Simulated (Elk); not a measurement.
**Band table of a virtual crystal with nuclear charges 30.56**

```
cell (Å)
  -1.5963 1.5963 1.5963
  1.5963 -1.5963 1.5963
  1.5963 1.5963 -1.5963
atom  nuclear charge  fractional position
  1  30.56  0.0000 0.0000 0.0000
```

The cell is a prototype at a set volume, not relaxed; it needn't be the stable phase.

Level of theory: DFT with PBEsol, scalar-relativistic, in Elk 11.2.3 (with local patches); a Γ-centred 17×17×17 k mesh, Fermi–Dirac smearing of 0.082 eV, R·Kmax = 7.5, lmax = 8, sphere radii Z=30.56 2.48 bohr, no spin polarisation. all-electron APW+lo with Dirac cores.

Fractional nuclear charges stand for the mean of neighbouring elements (virtual-crystal approximation).

Elk's basis wasn't converged run by run.

Path points, in fractions of the reciprocal vectors: Γ (0.000, 0.000, 0.000), H (0.500, -0.500, 0.500), N (0.000, 0.000, 0.500), P (0.250, 0.250, 0.250). The distance column jumps between branches of the path. Levels in eV from the Fermi level; bands 1 to 9, counted from the lowest band of the run. The gap is zero.

```
# k(1/Å) point b1 b2 b3 b4 b5 b6 b7 b8 b9
0.000 Γ -11.40 -11.40 -11.40 -11.20 -11.05 -11.05 16.25 16.25 16.25
0.197 - -11.39 -11.39 -11.38 -11.08 -11.07 -11.01 15.11 15.11 15.29
0.394 - -11.38 -11.38 -11.35 -11.10 -11.08 -10.55 12.95 12.95 13.45
0.590 - -11.35 -11.35 -11.29 -11.17 -11.11 -9.75 10.78 10.78 11.55
0.787 - -11.30 -11.30 -11.25 -11.22 -11.17 -8.64 8.80 8.80 9.84
0.984 - -11.35 -11.25 -11.24 -11.24 -11.14 -7.23 7.05 7.05 8.40
1.181 - -11.45 -11.36 -11.15 -11.15 -11.06 -5.53 5.56 5.56 7.26
1.378 - -11.54 -11.47 -11.06 -11.06 -10.98 -3.54 4.36 4.36 6.40
1.574 - -11.62 -11.58 -10.97 -10.97 -10.92 -1.31 3.48 3.48 5.78
1.771 - -11.66 -11.65 -10.90 -10.90 -10.89 1.06 2.93 2.93 5.28
1.968 H -11.68 -11.68 -10.88 -10.88 -10.88 2.74 2.74 2.74 4.65
2.167 - -11.66 -11.65 -10.92 -10.90 -10.87 1.67 1.96 2.93 5.59
2.366 - -11.61 -11.58 -11.03 -10.97 -10.87 0.22 0.56 3.49 6.43
2.564 - -11.55 -11.47 -11.17 -11.06 -10.86 -0.99 -0.79 4.37 7.15
2.763 - -11.53 -11.33 -11.33 -11.11 -10.84 -1.94 -1.91 5.55 8.04
2.962 - -11.57 -11.46 -11.19 -11.11 -10.83 -2.82 -2.54 6.96 9.14
3.161 - -11.63 -11.55 -11.08 -11.08 -10.83 -3.38 -2.91 8.43 10.36
3.360 N -11.66 -11.58 -11.06 -11.03 -10.82 -3.57 -3.03 9.28 11.10
3.559 - -11.64 -11.57 -11.07 -11.04 -10.86 -5.38 -0.92 9.47 11.26
3.757 - -11.59 -11.55 -11.08 -11.04 -10.94 -7.14 1.71 10.03 11.74
3.956 - -11.52 -11.51 -11.10 -11.06 -11.04 -8.59 4.62 10.95 12.51
4.155 - -11.47 -11.46 -11.18 -11.10 -11.04 -9.73 7.78 12.18 13.55
4.354 - -11.43 -11.41 -11.29 -11.09 -11.05 -10.55 11.14 13.66 14.74
4.553 - -11.41 -11.40 -11.37 -11.07 -11.05 -11.03 14.46 15.26 15.81
4.751 Γ -11.40 -11.40 -11.40 -11.20 -11.05 -11.05 16.25 16.25 16.25
4.952 - -11.40 -11.40 -11.37 -11.05 -11.05 -11.04 14.58 15.32 15.32
5.152 - -11.42 -11.42 -11.31 -11.06 -11.06 -10.53 11.92 12.89 12.89
5.353 - -11.44 -11.44 -11.24 -11.07 -11.07 -9.69 9.29 10.35 10.35
5.553 - -11.47 -11.47 -11.18 -11.07 -11.07 -8.52 6.87 8.01 8.01
5.754 - -11.49 -11.49 -11.14 -11.06 -11.06 -7.03 4.75 5.94 5.94
5.954 - -11.49 -11.49 -11.15 -11.05 -11.05 -5.23 2.97 4.13 4.13
6.155 - -11.46 -11.46 -11.22 -11.03 -11.03 -3.14 1.55 2.60 2.60
6.355 - -11.41 -11.41 -11.32 -11.03 -11.03 -0.87 0.57 1.35 1.35
6.456 P -11.38 -11.38 -11.38 -11.03 -11.03 -0.25 0.84 0.84 0.84
6.556 - -11.44 -11.35 -11.35 -11.03 -11.03 -0.44 0.40 0.40 2.05
6.757 - -11.54 -11.30 -11.30 -11.03 -11.03 -0.85 -0.24 -0.24 4.92
6.957 - -11.57 -11.28 -11.28 -11.03 -11.03 -1.03 -0.55 -0.55 8.04
7.158 - -11.53 -11.32 -11.32 -11.00 -11.00 -0.96 -0.53 -0.53 11.14
7.358 - -11.40 -11.40 -11.40 -10.97 -10.97 -0.65 -0.19 -0.19 12.35
7.559 - -11.50 -11.50 -11.23 -10.93 -10.93 -0.07 0.44 0.44 10.33
7.759 - -11.60 -11.60 -11.06 -10.90 -10.90 0.78 1.31 1.31 7.95
7.960 - -11.66 -11.66 -10.93 -10.88 -10.88 1.89 2.24 2.24 5.85
8.160 H -11.68 -11.68 -10.88 -10.88 -10.88 2.74 2.74 2.74 4.65
9.865 P -11.38 -11.38 -11.38 -11.03 -11.03 -0.25 0.84 0.84 0.84
9.963 - -11.43 -11.39 -11.32 -11.03 -11.03 -0.56 0.06 1.22 1.68
10.160 - -11.50 -11.44 -11.20 -11.04 -11.03 -1.52 -1.30 2.82 3.54
10.357 - -11.55 -11.52 -11.05 -11.05 -11.03 -2.37 -2.28 4.79 5.65
10.553 - -11.60 -11.57 -11.06 -11.03 -10.92 -3.12 -2.76 6.96 7.99
10.750 - -11.65 -11.58 -11.06 -11.03 -10.84 -3.52 -3.00 8.90 10.41
10.849 N -11.66 -11.58 -11.06 -11.03 -10.82 -3.57 -3.03 9.28 11.10
```

Time and hardware: the Elk run behind this took 21 s (wall time) on one thread of Arm Neoverse N1. Command: `OMP_NUM_THREADS=1 elk`. The host was shared with other jobs.
